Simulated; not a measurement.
Crystal: TePt.

```
CELL_PARAMETERS angstrom
3.55919 0.00000 0.00000
0.00000 3.55919 0.00000
0.00000 0.00000 3.55919
ATOMIC_POSITIONS crystal
Pt 0.00000 0.00000 0.00000
Te 0.50000 0.50000 0.50000
```

Measurements of this composition are mostly on another form, of space group No. 166.

```yaml
Program: an electronic-structure code
Task: single point
Functional: PBE
Potentials_or_basis: built-in PAW
Cutoff: "420 eV (not typed: the program's choice for these potentials)"
k_mesh: 8 × 8 × 8
Occupations: fermi-dirac, width 0.05 eV
Spin: no spin polarisation
```

On this cell: pressure -9.7 GPa; largest force zero by symmetry; band gap on the k mesh none (metal or under the smearing width).

The same run follows on a disturbed copy (atoms moved at random, drawn with an rms of 0.05 Å):

```
CELL_PARAMETERS angstrom
3.55919 0.00000 0.00000
0.00000 3.55919 0.00000
0.00000 0.00000 3.55919
ATOMIC_POSITIONS crystal
Pt 0.00925 0.00197 0.99737
Te 0.48835 0.50163 0.50026
```

Task: What changes?

Result: The energy (extrapolated to zero smearing) moves by -1.9 meV/atom; pressure -9.6 GPa; largest force 0.098 eV/Å; band gap on the k mesh none (metal or under the smearing width).

Forces in eV/Å, atoms in the order of the input:
```
Pt   0.097  0.002 -0.013
Te  -0.097 -0.002  0.013
```

The energy falls, though the first cell shows no forces: that form is unstable against this distortion, unless noise or another electronic state is at work.

Run times: of two timed runs behind this (PBE single point; inputs of 2 atoms), the shorter took 1.5 s of wall time and the longer 9.4 s, on one thread of Intel Xeon at 2.3 GHz. Launch command: `dft run input.yaml --threads 1 --pin off --max-ram 3584MiB --backend cpu --events-out ev --progress --plain --runs-dir out`. The hosts were shared, and the program was a development build.
